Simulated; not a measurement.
# Gradients around a point defect in ZrO2 with Si replacing Zr

Defect: Si replacing Zr, neutral cell, 48 atoms; a supercell of ZrO2 (baddeleyite type, P2_1/c) built from a COD entry (perhaps calculated rather than measured), with the ions relaxed around the defect (PBE).

```xyz
48
Lattice="-5.9965 5.2023 5.2552 4.3009 -5.2023 5.2552 5.9965 5.2023 -5.2552" Properties=species:S:1:pos:R:3 pbc="T T T"
Si    1.0335    0.2555    0.9813
Zr    0.3271    0.2087    6.4070
Zr    1.2470    5.4334    1.1034
Zr    6.4050    0.2083    1.1153
Zr    3.4199    2.7535    1.5463
Zr   -1.6324    8.0610    1.5318
Zr   -2.5884    2.9053    6.7261
Zr   -1.5842    2.7897    1.4640
Zr    3.0698    4.9875    4.1105
Zr    3.8960    4.9665   -1.0876
Zr    3.0340   -0.1417    4.1090
Zr   -2.1014    4.9152    4.1305
Zr    0.8404    2.3449    3.7820
Zr    5.8824   -2.8342    3.7630
Zr    6.7609    2.3637   -1.4933
Zr    5.9737    2.3578    3.6881
O     1.9227    4.0055    2.5011
O     7.0456   -1.2802    2.5071
O     1.8769   -0.8187    2.2096
O     1.1463   -1.2978    7.6727
O     2.5504    1.1300    0.3956
O     1.9136    1.3035    5.5172
O     2.8249    6.4936    0.1366
O     7.9600    1.3051    0.1242
O     2.5801    1.5619    3.0692
O    -2.8191    6.4868    2.8949
O     2.3621    6.5789    2.7628
O     3.2627    6.4566   -2.5212
O     1.5910    3.8628    5.1423
O     2.3424    3.7911   -0.1269
O     1.5244   -1.3528    5.0456
O    -3.6094    3.7863    5.0178
O     0.2257    1.5099    1.8459
O    -0.8967    1.6447    7.1669
O     0.0140    6.8777    1.8519
O     5.1592    1.6333    1.8310
O     4.6975    4.2107    0.7428
O    -0.3160    9.5404    0.7768
O    -1.2292    4.1942    5.9583
O    -0.4107    4.2416    0.7260
O     4.3555    3.6092    3.3474
O     5.1243    3.5366   -1.8794
O     4.1664   -1.6705    3.3570
O    -0.8243    3.5021    3.3230
O    -0.4076    0.9147    4.5124
O     4.7422   -4.3084    4.6200
O     5.5699    0.9317   -0.7593
O     4.7945    0.8993    4.4772
```

Atoms are numbered from 1 in the order listed; like atoms form one site, named after its first atom.

The defect sits at fractional position (0.1179, 0.2091, 0.1403).

Level of theory: DFT, r2SCAN, plane waves and PAW, scalar-relativistic, 500 eV cutoff, Γ-centred 3×3×3 k-points, Fermi–Dirac smearing 0.01 eV.

V_zz is the principal component of the electric field gradient with the largest magnitude, η = (V_xx − V_yy)/V_zz and C_Q = eQV_zz/h.

Moments used: Q(17O) = -25.58 mb; Q(91Zr) = -176.0 mb. A dash for C_Q marks nuclei without such a moment.

The last gradient column comes from a run on the pure host: its own cell of 12 atoms at the same lattice, r2SCAN, 5×5×5 k-points, ions relaxed with PBE. Small differences can come from the two k-meshes.

**Question.** List the sites by distance from the defect with their parameters.

**Answer.** The run is not spin-polarised.

```csv
site,atoms alike,distance (Å),V_zz (10²¹ V/m²),η,C_Q (MHz),V_zz (η) in the pure host
Si,1,0.00,2.17,0.50,–,Zr 5.42 (0.13)
O33,1,1.72,7.38,0.44,-4.57,0.99 (0.86)
O38,1,1.77,6.39,0.21,-3.95,0.99 (0.86)
O46,1,1.84,3.74,0.34,-2.32,0.99 (0.86)
O19,1,1.84,7.62,0.06,-4.71,1.13 (0.76)
O21,1,1.85,6.18,0.35,-3.83,1.13 (0.76)
O32,1,2.47,1.80,0.35,-1.11,1.13 (0.76)
O25,1,2.91,-3.89,0.24,2.41,1.13 (0.76)
Zr9,1,3.14,6.81,0.74,-29.0,5.42 (0.13)
Zr14,1,3.30,-6.26,0.73,26.6,5.42 (0.13)
Zr13,1,3.50,-9.16,0.78,39.0,5.42 (0.13)
Zr5,1,3.50,7.70,0.80,-32.8,5.42 (0.13)
Zr8,1,3.68,-9.41,0.39,40.0,5.42 (0.13)
Zr15,1,4.17,12.88,0.20,-54.8,5.42 (0.13)
Zr3,1,5.18,6.57,0.49,-28.0,5.42 (0.13)
O37,1,5.40,1.27,0.45,-0.787,0.99 (0.86)
```

The nearest sites are listed, then the nearest (where missing) and the farthest of each element, and those where the tensor moves most: 16 of 48 sites, with |V_zz| up to 10.41 on the others.

Against the pure host, among the host's own atoms, the gradient tensor moves most on Zr15 at 4.17 Å, by 10.02 along its most changed direction (V_zz from 5.42 to 12.88); on O37, the farthest listed (5.40 Å), it moves by 0.90. On O38, O46, O19, O21, O25, Zr14, Zr13 and Zr8 the largest value lies along another axis than in the host, so the two V_zz can't be compared directly.

The impurity has 5 O at 1.72–1.85 Å.

The defect repeats with the cell of 48 atoms, so it feels its images. Zr3 and O37 lie about as near to a second image as to the first, so V_zz and η there (zeros too) aren't those beside a lone defect. Without spin–orbit coupling (the program notes it for Zr) the gradients can shift by some per cent, and by up to a factor of two, as the program warns. At these positions the forces reach 0.3 eV/Å with r2SCAN.

Of two timed runs behind this (inputs of 12 to 48 atoms), the shorter needed 2 min of wall time and the longer 3.3 min, on 1 to 4 threads of Arm Neoverse N1 or Arm Neoverse V2. Launch command of the longer: `dft run input.yaml --threads 4 --pin off --max-ram 8192MiB --backend cpu --events-out ev --progress --plain --runs-dir out`. The machines were shared, so the times are rough. The program was a development build.
